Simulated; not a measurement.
# Cd, diamond: geometry optimisation

Level of theory: DFT, r2SCAN, plane waves (500 eV) with PAW, scalar-relativistic. (PAW data from PBE, frozen cores regenerated.)

k-point mesh 9×9×9, Fermi-Dirac smearing 0.1 eV, no spin polarisation. Cell and atoms relax.

Starting structure:

```
CELL_PARAMETERS angstrom
0.00000 3.07726 3.07726
3.07726 0.00000 3.07726
3.07726 3.07726 0.00000
ATOMIC_POSITIONS crystal
Cd 0.12500 0.12500 0.12500
Cd 0.87500 0.87500 0.87500
```

Question: What cell does the relaxation end in?

Answer: Fd-3m with a = 6.507 Å; 34.44 Å³ per atom against 29.14 at the start (18.2 %).

Question: How much energy does the relaxation gain?

Answer: 82.3 meV per atom.

Path of the relaxation (the plane waves are chosen anew near the end, which can shift the energy a little):

| step | E − E(final) (meV/atom) | V (Å³/atom) | P (GPa) | max force (eV/Å) |
| --- | --- | --- | --- | --- |
| 0 | 82.26 | 29.140 | 5.94 | 0.000 |
| 1 | 4.22 | 33.613 | 0.53 | 0.000 |
| 2 | 3.34 | 34.125 | 0.16 | 0.000 |
| 3 | 3.32 | 34.344 | 0.01 | 0.000 |
| 4 | 0.02 | 34.344 | 0.07 | 0.000 |
| 5 | 0.04 | 34.443 | 0.00 | 0.000 |
| 6 | 0.00 | 34.443 | 0.00 | 0.000 |

The r2SCAN relaxation behind this (2 atoms in its input) took 57 s on one thread of Intel Xeon Platinum 8259CL (Skylake/Cascade Lake). Command: `dft run input.yaml --threads 1 --pin off --max-ram 3584MiB --backend cpu --events-out ev --progress --plain --runs-dir out`. The host was shared, and the program was a development build.
